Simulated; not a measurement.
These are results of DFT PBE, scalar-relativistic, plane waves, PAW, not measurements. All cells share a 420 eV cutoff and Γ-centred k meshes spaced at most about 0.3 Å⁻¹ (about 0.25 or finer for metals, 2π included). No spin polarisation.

Each guess is relaxed in cell and atoms at zero pressure, on a coarse mesh first where it starts far from rest and then on a converged one. The steps can't lower the symmetry of the start, but it can rise. Energies are static (0 K, no zero-point motion).

Two unrelaxed guesses for Rb₄As:

A.

```yaml
crystal:
  lattice:
    - [5.90372, 0.00000, 0.00000]
    - [0.00000, 5.90372, 0.00000]
    - [0.00000, 0.00000, 5.90372]
  atoms:
    - { symbol: Rb, position: [0.50000, 0.50000, 0.50000] }
    - { symbol: Rb, position: [0.00000, 0.50000, 0.50000] }
    - { symbol: Rb, position: [0.50000, 0.00000, 0.50000] }
    - { symbol: Rb, position: [0.50000, 0.50000, 0.00000] }
    - { symbol: As, position: [0.00000, 0.00000, 0.00000] }
```

B.

```yaml
crystal:
  lattice:
    - [5.75760, 0.00000, 0.00000]
    - [0.00000, 5.75760, 0.00000]
    - [0.00000, 0.00000, 5.75760]
  atoms:
    - { symbol: Rb, position: [0.50000, 0.00000, 0.00000] }
    - { symbol: Rb, position: [0.00000, 0.50000, 0.00000] }
    - { symbol: Rb, position: [0.00000, 0.00000, 0.50000] }
    - { symbol: Rb, position: [0.50000, 0.50000, 0.50000] }
    - { symbol: As, position: [0.00000, 0.00000, 0.00000] }
```

Problem. Which guess leads to the lower structure, and by how much?

Solution. B ends lower, by 0.75 eV/atom. A: Pm-3m at 41.2 Å³/atom → Pm-3m at 77.7 Å³/atom; B: Pm-3m at 38.2 Å³/atom → Pm-3m at 67.6 Å³/atom. Counting Rb atoms around As (those within 1.25 times the shortest such distance or 1.15 times the sum of covalent radii; a plus sign parts nearer from farther groups; the shortest distance is added where it is long for a bond), the end of A has As 12+8 from 5.2 Å and the end of B has As 6. End of A. Conventional cell: a = 7.298 Å. Rb on a site of symmetry m-3m has 6 Rb at 3.65 Å; Rb on a site of symmetry 4/mmm has 2 Rb at 3.65 Å, 4 As at 5.16 Å and 8 Rb at 5.16 Å; As has 12 Rb at 5.16 Å (long contacts). End of B. Conventional cell: a = 6.965 Å. Around Rb on a site of symmetry 4/mmm lie 2 As at 3.48 Å and 12 Rb at 4.93 Å; Rb on a site of symmetry m-3m is surrounded by 12 Rb at 4.93 Å; As is surrounded by 6 Rb at 3.48 Å.

Ends held by symmetry can be saddle points.
